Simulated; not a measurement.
# KEuS2: the cost of one run

Computed with an electronic-structure code (DFT PBE + D3(BJ) with U = 6 eV on Eu 4f, scalar-relativistic, plane waves, PAW, unless a step's input says otherwise).

9 further runs of the same task are left out: 6 that didn't finish, 3 set aside as unsound or not needed.

## 1. The structure to begin with

The structure is trigonal, space group R-3m (No. 166). Conventional cell: a = 4.138 Å, b = 4.138 Å, c = 21.404 Å, α = 90.00°, β = 90.00°, γ = 120.00°. K (site symmetry -3m) is surrounded by 6 S at 3.18 Å. Eu (site symmetry -3m) is surrounded by 6 S at 2.81 Å. S (site symmetry 3m) has 3 Eu at 2.81 Å and 3 K at 3.18 Å as nearest neighbours.

Coordinates:

```xyz
4
Lattice="2.0689 1.1945 7.1347 -2.0689 1.1945 7.1347 0.0000 -2.3890 7.1347" Properties=species:S:1:pos:R:3 pbc="T T T"
K     0.0000    0.0000   10.7021
Eu    0.0000    0.0000    0.0000
S     0.0000    0.0000    5.6633
S     0.0000    0.0000   15.7408
```

An earlier run on this cell at PBE+U (U_eff = 6 eV on Eu 4f) gave 1.81 GPa at 26.448 Å³/atom (8×8×8 mesh), no gap, moments in the atoms' spheres Eu 6.19; S -0.12 μB.

## 2. At the given cell

Contents of input.yaml:

```yaml
crystal:
  lattice:
    - [2.0689162297, 1.1944893422, 7.1347110887]
    - [-2.0689162297, 1.1944893422, 7.1347110887]
    - [0.0, -2.3889786843, 7.1347110887]
  atoms:
    - { symbol: K, position: [0.5, 0.5, 0.5] }
    - { symbol: Eu, position: [0.0, 0.0, 0.0], spin: 6.81 }
    - { symbol: S, position: [0.264590025, 0.264590025, 0.264590025] }
    - { symbol: S, position: [0.735409975, 0.735409975, 0.735409975] }
basis:
  ecutwfc: 420
  ecutrho_ratio: 4
kpoints:
  mp_grid: { grid: [8, 8, 8] }
hamiltonian:
  xc: pbe
  dispersion: d3bj
  hubbard: { sites: [{ species: Eu, l: f, u_eff: 6.0 }] }
scf:
  occupations: { method: gaussian, width: 0.05 }
  lower_state_search: "off"
output:
  forces: true
  stress: true
  eigenvalues: true
  populations: true
magnetization:
  spin_polarized: true
relax:
  f_tol: 0.02
  max_steps: 40
  cell: { stress_tol: 0.2, fix: [volume] }
checkpoint:
  read: start.run
  write: ck
  compress: false
  write_wavefunctions: false
  write_every: 100000
```

start.run holds the state of a PBE+U run on this cell.

Started as:

```console
$ dft run input.yaml --threads 4 --pin off --max-ram 6144MiB --backend cpu --events-out ev --progress --plain --runs-dir out
```

Q: Estimate wall time and peak memory on 4 threads of Arm Neoverse V1, shared host.

About 11 s, with a peak of 0.78 GiB.
